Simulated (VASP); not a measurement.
# HfS2: single point with PBEsol

HfS2, a slab with vacuum:

```
Hf S
1.0
     3.59772    0.00000    0.00000
    -1.79886    3.11572    0.00000
     0.00000    0.00000   29.84936
Hf S
1 2
Direct
  0.33333 0.66667 0.30151
  0.66667 0.33333 0.34994
  0.00000 0.00000 0.25308
```

The cell was built by a generator and needn't be a form met in nature.

```
Program                : VASP 6.6.1
Task                   : single point
Functional             : PBEsol
Potentials or basis    : VASP PAW PBE potentials, release 64 (Hf_pv, S)
Cutoff                 : 520 eV
k mesh                 : 9 × 9 × 1
Occupations            : gaussian, width 0.02 eV
Spin                   : no spin polarisation
Dipole correction      : yes
Further INCAR settings : ALGO = Normal; EDIFF = 1e-06; NBANDS = 18
```

The largest force is 0.055 eV/Å and the band gap on the k mesh is 1.14 eV, indirect (least direct gap 1.99 eV).

Forces in eV/Å, atoms in the order of the input:
```
Hf   0.000  0.000  0.000
S    0.000  0.000 -0.055
S    0.000  0.000  0.055
```

Levels at points of the mesh, in eV from the valence-band top:
```tsv
k point	band 8	band 9	band 10	band 11	band 12	band 13	band 14	band 15
(0.00, 0.00, 0.00)	-2.68	-0.98	0.00	0.00	1.99	1.99	2.72	5.35
```

It took 110 s on 1 thread of Intel(R) Xeon(R) Platinum 8259CL CPU @ 2.50GHz (Skylake/Cascade Lake) (shared host), peak memory 0.44 GiB.

Caveat: the PAW data sets were made with another functional, which shifts forces and pressure a little; spin-orbit coupling is left out, which moves the levels of the heavy elements.
